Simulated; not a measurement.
The system is VAs.

```xyz
2
Lattice="3.0681 0.0000 0.0000 0.0000 3.0681 0.0000 0.0000 0.0000 3.0681" Properties=species:S:1:pos:R:3 pbc="T T T"
V     0.0000    0.0000    0.0000
As    1.5341    1.5341    1.5341
```

The cell was built by a generator and needn't be a form met in nature.

```yaml
Program: an electronic-structure code
Task: single point
Functional: PBE
Potentials_or_basis: all-electron LAPW, scalar-relativistic
Cutoff: 249 eV (chosen from the basis error)
Basis_error_allowed: 0.001 eV/atom
k_mesh: 9 × 9 × 9
Occupations: fermi-dirac, width 0.05 eV
Spin: collinear spin, ferromagnetic start
Starting_moments: "[2.0, 0.0] μB"
```

On this cell: pressure 0.0 GPa; largest force zero by symmetry; net moment 0.00 μB per cell; band gap on the k mesh none (metal or under the smearing width).

The same run follows on a disturbed copy (atoms moved at random, drawn with an rms of 0.05 Å):

```
CELL_PARAMETERS angstrom
3.06811 0.00000 0.00000
0.00000 3.06811 0.00000
0.00000 0.00000 3.06811
ATOMIC_POSITIONS crystal
V 0.00941 0.99726 0.99805
As 0.50570 0.49801 0.50883
```

Question: What changes?

Answer: The energy (extrapolated to zero smearing) moves by +1.0 meV/atom; pressure 0.1 GPa; largest force 0.121 eV/Å; net moment 0.00 μB per cell; band gap on the k mesh none (metal or under the smearing width).

Forces on the atoms (eV/Å):
```
V   -0.039  0.008  0.114
As   0.039 -0.008 -0.114
```

Stress tensor (GPa, compression positive):
```
 0.09 -0.01 -0.08
-0.01  0.09  0.02
-0.08  0.02  0.05
```

Caveats: the starting moments weren't kept.

Of two timed runs behind this (PBE single point; inputs of 2 atoms), the shorter took 23 s of wall time and the longer 5.3 min, on 2 threads of Arm Neoverse N1. Launch command: `dft run input.yaml --threads 2 --pin off --max-ram 6144MiB --backend cpu --events-out ev --progress --plain --runs-dir out`. The hosts were shared with other jobs. The program was a development build.
